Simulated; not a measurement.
## Sc started on an Al site in wurtzite AlN, 96 atoms, charge 0

All numbers come from an electronic-structure code (PAW, plane waves, no spin–orbit coupling) at the single k point (¼, ¼, ¼) without its symmetry partners. The atoms were relaxed with PBEsol in a fixed cell; other functionals are single points on those atoms unless said otherwise. The valence top and gap of the host come from its small cell on a dense mesh, with the band extrema sought between the mesh points, lined up by the mean potential, PBEsol gap 4.09 eV, HSE06 gap 5.54 eV.

Cell: a = 9.341 Å, b = 10.787 Å, c = 9.967 Å, α = 90.00°, β = 90.00°, γ = 90.00°.

Nearest atoms after relaxation, from the placed atom (for vacancies from the middle of the vacant sites): N at 2.03 Å, N at 2.03 Å, N at 2.03 Å, N at 2.07 Å, N at 2.97 Å, Al at 3.07 Å, Al at 3.07 Å, Al at 3.07 Å.

Chemical potentials μ are those of reference phases of the elements at zero temperature by the same functional (the usual solids, diamond for C, grey Sn, and the molecules H2, N2, O2, F2, Cl2, Br2 and S8).

```csv
functional,E(defect) − E(host) − Σ nμ + q·E_VBM (eV),monopole (eV),alignment (eV),formation energy at E_F = VBM (eV),moment (μB),"wall time, shared host"
PBEsol,0.05,0.00,0.00,0.05,0 (no spin),110 s on 7 threads of Neoverse-V2 (relaxation)
```

Problem. Estimate the formation energy and moment that HSE06 gives on these atoms.

Solution. 0.00 eV at E_F = VBM, moment 0 (no spin).

HSE06 one-electron levels near the gap (the ten most localised at most), from the host's valence top:

```tsv
level (eV)	spin	filling	atoms sharing it	element of the atom with most weight
-0.29	both	2.00	50.5	spread
-0.20	both	2.00	62.5	spread
```

All elements are taken at their own reference at once; growth conditions shift these energies, within the limits that competing phases set.

One k point and a cell of this size can leave errors of several tenths of an eV in such numbers.
